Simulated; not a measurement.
**Zone-centre phonons of GeS at -1.6 GPa: input and output**

Level of theory: DFT LDA, scalar-relativistic, plane waves, PAW.

Launched with:
```bash
dft run input.yaml --threads 1 --pin off --max-ram 2560MiB --backend cpu --events-out ev --progress --plain --runs-dir out
```

Input (bare energies are in eV):
```yaml
crystal:
  lattice:
    - [0.0, 2.9959, 2.9959]
    - [2.9959, 0.0, 2.9959]
    - [2.9959, 2.9959, 0.0]
  atoms:
    - { symbol: Ge, position: [0.0, 0.0, 0.0] }
    - { symbol: S, position: [0.25, 0.25, 0.25] }
basis:
  ecutwfc: 420
kpoints:
  mp_grid: { grid: [12, 12, 12] }
hamiltonian:
  xc: lda
scf:
  occupations: { method: fermi_dirac, width: 0.15 }
output:
  eigenvalues: true
phonons:
  method: dfpt
  eigenvectors: true
```

Results section of the output:
```
--- Phonons (Γ-DFPT): 2 representative perturbations + reference, on 163 of 1728 k-points (Σ response iterations 6) ---
  k mesh reduced under 8 symmetry operations, with k and −k counted as one. Each operation leaves every solved displacement unchanged or reverses it
  ASR residual: 4.229e-5 → 0.000e0 eV/Å²; symmetrization residual: 1.026e-6 eV/Å²
  ASR residual per site (eV/Å²): 4.23e-5 3.88e-5
  Γ frequencies (cm⁻¹): 0.00 0.00 0.00 166.55 166.55 166.55
  non-analytic LO–TO correction: not included (Born effective charges unavailable; polar crystals: no LO–TO splitting at Γ)
```

The run took 84 s on 1 thread of Intel(R) Xeon(R) Processor @ 2.50GHz (Skylake/Cascade Lake) (shared host), peak memory 0.66 GiB.

The cell is the ideal cubic zincblende prototype; this isn't the usual structure of the compound. In a metal, frequencies and elastic constants depend on the k mesh and the smearing, soft modes and shear constants most. A semilocal functional can close a gap that the real compound has.